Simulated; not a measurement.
An ordered 8-atom cell of B2SbAs on the zincblende lattice (R3m) at its r2SCAN geometry, run at 2 levels of theory. Values at 0 K without nuclear motion; no magnetic order is allowed, and the phase may be a hypothetical one.

The PBE+SOC input:
```yaml
crystal:
  lattice:
    - [1.7781689039, 1.0266262955, 11.6117621006]
    - [-1.7781689039, 1.0266262955, 11.6117621006]
    - [0.0, -2.0532525904, 11.6117621006]
  atoms:
    - { symbol: As, position: [0.0017008989, 0.0017008989, 0.0017008989] }
    - { symbol: As, position: [0.7469719759, 0.7469719759, 0.7469719759] }
    - { symbol: Sb, position: [0.4980928523, 0.4980928523, 0.4980928523] }
    - { symbol: Sb, position: [0.2526987522, 0.2526987522, 0.2526987522] }
    - { symbol: B, position: [0.6874506052, 0.6874506052, 0.6874506052] }
    - { symbol: B, position: [0.4325798855, 0.4325798855, 0.4325798855] }
    - { symbol: B, position: [0.1878907326, 0.1878907326, 0.1878907326] }
    - { symbol: B, position: [0.9426142974, 0.9426142974, 0.9426142974] }
kpoints:
  mp_grid: { grid: [8, 8, 8] }
  band_path:
    path:
      - [0.0, 0.0, 0.0]
      - [-0.5, -0.5, -0.5]
      - [-0.5, -0.1718778608, -0.8281221392]
      - [-0.1718778608, 0.1718778608, -0.5]
      - [0.0, 0.0, -0.5]
      - [0.0, 0.3359389304, -0.3359389304]
      - [-0.3359389304, 0.0, -0.6640610696]
      - [-0.5, 0.0, -0.5]
      - [0.195312, -0.213542, -0.213542]
    npoints: 1
hamiltonian:
  xc: pbe
scf:
  occupations: { method: fermi_dirac, width: 0.02 }
  n_extra_bands: 12
magnetization:
  noncollinear: true
  spin_orbit: true
output:
  forces: true
  stress: true
  eigenvalues: true
```

Main results, then, where recorded, the levels near the gap in eV from the Fermi energy (columns number the bands from 0), one row a point of the path (Γ, T, H₂, H₀, L, S₀, S₂, F, (0.195, -0.214, -0.214)):
```
Crystal: 8 atoms, lattice volume = 127.185 Å³
Symmetry: 6 space group operations + 6 with time reversal
Magnetic group: BNS 160.66 (UNI 1296)
```
```
Basis set: ecut = 420 eV, 2439 PW (Γ), FFT grids on a1−a3, a2−a3, a3
Bands: 84, of which v1, the nominal top of the filled ones, is band 72 counted from 1 (71 counted from 0)
k-points: 65 of 512 (time reversal used)
Free energy (F): -23308.083660 eV
Fermi energy:    11.341204 eV
--- Forces (eV/Å), atoms counted from 1 ---
  atom   1  As      0.00000      0.00000      0.05177
  atom   2  As      0.00000      0.00000      0.05627
  atom   3  Sb      0.00000      0.00000    -0.04661
  atom   4  Sb      0.00000      0.00000    -0.04534
  atom   5  B       0.00000      0.00000    -0.04664
  atom   6  B       0.00000      0.00000    -0.01724
  atom   7  B       0.00000      0.00000      0.03630
  atom   8  B       0.00000      0.00000      0.01155
--- Stress (GPa, compression-positive) ---
        1.633606       0.000000       0.000000
        0.000000       1.633606       0.000000
        0.000000       0.000000       1.714925
  P = ⅓ Tr σ = 1.6607 GPa (16.607 kbar)
```
```tsv
band_64	band_65	band_66	band_67	band_68	band_69	band_70	band_71	band_72	band_73	band_74	band_75	band_76	band_77
-1.218	-1.218	-0.819	-0.819	-0.444	-0.444	-0.292	-0.292	0.749	0.749	1.306	1.306	2.160	2.160
-1.215	-1.215	-0.996	-0.996	-0.711	-0.711	-0.491	-0.491	0.748	0.748	1.329	1.329	2.521	2.521
-4.180	-4.158	-4.010	-3.984	-3.730	-3.698	-3.468	-3.424	1.589	1.626	1.767	1.798	2.627	2.652
-4.180	-4.158	-4.010	-3.984	-3.730	-3.698	-3.468	-3.424	1.589	1.626	1.767	1.798	2.627	2.652
-3.608	-3.608	-3.440	-3.440	-2.883	-2.883	-2.448	-2.448	0.490	0.490	0.955	0.955	1.760	1.760
-4.281	-4.181	-3.948	-3.908	-3.785	-3.756	-3.406	-3.386	1.475	1.500	2.109	2.159	2.177	2.226
-4.281	-4.181	-3.948	-3.908	-3.785	-3.756	-3.406	-3.386	1.475	1.500	2.109	2.159	2.177	2.226
-3.656	-3.656	-3.373	-3.373	-2.435	-2.435	-2.134	-2.134	0.408	0.408	0.608	0.608	1.153	1.153
-3.576	-3.491	-3.254	-3.213	-2.962	-2.949	-2.208	-2.200	0.301	0.301	0.943	0.950	1.392	1.397
```

With PBE+SOC the valence top lies at Γ and the conduction bottom at k = (0.195, -0.214, -0.214), 0.59 eV higher; the smallest vertical gap, at Γ, is 1.04 eV.

HSE06. Against the first input these blocks differ (the band path and keys that only write files left aside):
```yaml
kpoints:
  mp_grid: { grid: [6, 6, 6] }
hamiltonian:
  xc: hse06
scf:
  occupations: { method: fixed }
  n_extra_bands: 6
```
(magnetization left out)

```
Basis set: ecut = 420 eV, 2439 PW (Γ), FFT grids on a1−a2, a2, −a2+a3
Bands: 42, of which v1, the nominal top of the filled ones, is band 36 counted from 1 (35 counted from 0)
k-points: 32 of 216 (time reversal used)
Exchange kernel: α = 0.2500, screened, ω = 0.2079 Å⁻¹, Wigner–Seitz truncation, v(0) = 1046.2030 eV·Å³, q-mesh 6×6×6
hybrid outer 1: dexx = +1.955e-2 eV, tail = 1.37e-4 eV
hybrid outer 2: dexx = +1.413e-6 eV, tail = 4.85e-8 eV, Δε = 1.81e-3 eV, ΔF = 3.99e-3 eV/Å
Free energy (F): -23314.691699 eV
Fermi energy:    10.641692 eV
--- Forces (eV/Å), atoms counted from 1 ---
  atom   1  As      0.00000      0.00000      0.02395
  atom   2  As      0.00000      0.00000      0.03241
  atom   3  Sb      0.00000      0.00000      0.01202
  atom   4  Sb      0.00000      0.00000      0.00546
  atom   5  B       0.00000      0.00000    -0.02825
  atom   6  B       0.00000      0.00000      0.00657
  atom   7  B       0.00000      0.00000    -0.01097
  atom   8  B       0.00000      0.00000    -0.04119
--- Stress (GPa, compression-positive) ---
       -1.308368       0.000000       0.000000
        0.000000      -1.308368       0.000000
        0.000000       0.000000      -1.377095
  P = ⅓ Tr σ = -1.3313 GPa (-13.313 kbar)
```
```tsv
band_32	band_33	band_34	band_35	band_36	band_37	band_38
-1.053	-0.395	0.000	0.000	1.846	2.472	3.471
-0.789	-0.789	-0.212	-0.212	1.846	2.489	3.783
-4.133	-3.971	-3.653	-3.359	2.625	2.825	3.739
-4.133	-3.971	-3.653	-3.359	2.625	2.825	3.739
-3.493	-3.313	-2.757	-2.282	1.456	1.907	2.829
-4.212	-3.884	-3.714	-3.307	2.501	3.198	3.273
-4.212	-3.884	-3.714	-3.307	2.501	3.198	3.273
-3.595	-3.306	-2.183	-1.988	1.322	1.590	2.219
-3.411	-3.082	-2.844	-2.013	1.227	1.935	2.426
```

The HSE06 gap is indirect, 1.23 eV (Γ to k = (0.195, -0.214, -0.214)), below the direct gap of 1.85 eV at Γ. The mean pressure at these positions is -1.3 GPa, compression counted positive. The stress of a hybrid is loosely converged here.

The hybrids run on coarser meshes, which limits their stresses and small splittings of levels.

Totals of different functionals, or with and without spin-orbit coupling, can't be compared.

Only the levels marked +SOC include spin-orbit coupling.

Timing: 5 timed runs behind this (inputs of 8 atoms) took 13 s to 7.8 min of wall time each (median 64 s), on 4 threads of Arm Neoverse V2. Of these: PBE band structure, 13 s; PBE relaxation, 53 s; r2SCAN relaxation, 64 s; HSE06 single point, 7.8 min. Launch command: `dft run input.yaml --threads 4 --pin off --max-ram 6451MiB --backend cpu --events-out ev --progress --plain --runs-dir out`. Each time covers all that its run computed. The hosts were shared, so the times are rough. The program was a development build.
